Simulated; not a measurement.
Level of theory: DFT PBE, scalar-relativistic, plane waves, PAW. All cells share a 420 eV cutoff and Γ-centred k meshes spaced at most about 0.3 Å⁻¹ (about 0.25 or finer for metals, 2π included). No spin polarisation.

All energies are static (0 K, no zero-point motion).

Question: Which of these relaxed structures of Sb₃Br is the lowest in energy?
A.

```cif
data_structure
_symmetry_space_group_name_H-M 'P6/mmm'
_symmetry_Int_Tables_number 191
_cell_length_a 10.0619
_cell_length_b 10.0619
_cell_length_c 5.9007
_cell_angle_alpha 90.000
_cell_angle_beta 90.000
_cell_angle_gamma 120.000
_cell_volume 517.36
loop_
_atom_site_label
_atom_site_type_symbol
_atom_site_symmetry_multiplicity
_atom_site_Wyckoff_symbol
_atom_site_fract_x
_atom_site_fract_y
_atom_site_fract_z
_atom_site_occupancy
Sb1 Sb 6 i 0.50000 0.00000 0.28000 1
Br1 Br 2 c 0.66667 0.33333 0.00000 1
```

B.

```cif
data_structure
_symmetry_space_group_name_H-M 'Fm-3m'
_symmetry_Int_Tables_number 225
_cell_length_a 7.5387
_cell_length_b 7.5387
_cell_length_c 7.5387
_cell_angle_alpha 90.000
_cell_angle_beta 90.000
_cell_angle_gamma 90.000
_cell_volume 428.45
loop_
_atom_site_label
_atom_site_type_symbol
_atom_site_symmetry_multiplicity
_atom_site_Wyckoff_symbol
_atom_site_fract_x
_atom_site_fract_y
_atom_site_fract_z
_atom_site_occupancy
Sb1 Sb 8 c 0.25000 0.75000 0.75000 1
Sb2 Sb 4 b 0.50000 0.00000 0.00000 1
Br1 Br 4 a 0.00000 0.00000 0.00000 1
```

Answer: B. The other, A, lies 0.48 eV/atom higher. Forms: B BiF3 (D0_3) type, Fm-3m; A P6/mmm. Counting Sb atoms around Br (those within 1.25 times the shortest such distance or 1.15 times the sum of covalent radii; a plus sign parts nearer from farther groups; the shortest distance is added where it is long for a bond): B has Br 8+6 from 3.3 Å; A has Br 6 from 3.3 Å. A holds Sb–Sb pairs (shortest 2.60 Å); in B the shortest Sb–Sb distance is 3.26 Å, near bonding range too. Both come from invented guesses. Even the lowest of the cells shown lies +0.16 eV/atom against the elements.

These runs have no spin–orbit coupling, which can matter for Sb. Cells relaxed within their symmetry can be saddle points. Some structure types and database cells were kept out of the candidates from the start, so a known form may be missing.
